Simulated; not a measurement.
**Pb, A15: geometry optimisation**

All numbers below come from DFT, BLYP, plane waves (420 eV) with PAW, scalar-relativistic. The PAW files were generated under PBE, with cores re-solved for the functional.

k-point mesh 4×4×4, Fermi-Dirac smearing 0.1 eV, no spin polarisation. Cell and atoms relax.

Starting structure:

```yaml
crystal:
  lattice:
    - [6.2372391575, 0.0, 0.0]
    - [0.0, 6.2372391575, 0.0]
    - [0.0, 0.0, 6.2372391575]
  atoms:
    - { symbol: Pb, position: [0.0, 0.0, 0.0] }
    - { symbol: Pb, position: [0.5, 0.5, 0.5] }
    - { symbol: Pb, position: [0.25, 0.0, 0.5] }
    - { symbol: Pb, position: [0.75, 0.0, 0.5] }
    - { symbol: Pb, position: [0.5, 0.25, 0.0] }
    - { symbol: Pb, position: [0.5, 0.75, 0.0] }
    - { symbol: Pb, position: [0.0, 0.5, 0.25] }
    - { symbol: Pb, position: [0.0, 0.5, 0.75] }
hamiltonian:
  xc: blyp
  pseudopotentials:
    kind: paw
    paw:
      Pb: "pseudopotentials/Pb.paw"
basis:
  ecutwfc: 420
  fft_grid_basis: typed
kpoints:
  mp_grid: { grid: [4, 4, 4], shift: [0, 0, 0] }
magnetization:
  spin_polarized: false
scf:
  occupations: { method: fermi_dirac, width: 0.1 }
relax:
  max_steps: 60
  f_tol: 0.01
  cell: {}
```

**Question.** The pressure at the start is 7.4 GPa. By how much does the volume change?

**Answer.** From 30.33 to 35.78 Å³ per atom, 18.0 %. The final cell has a = 6.591 Å.

**Question.** How much energy does the relaxation gain?

**Answer.** 107.5 meV per atom.

Run time: the BLYP relaxation behind this (8 atoms in its input) needed 13 s (wall time) on 4 threads of Arm Neoverse V1, with a peak memory of 0.8 GiB. Command: `dft run input.yaml --threads 4 --pin off --max-ram 8192MiB --backend cpu --events-out ev --progress --plain --runs-dir out`. The host was shared, and the program was a development build.
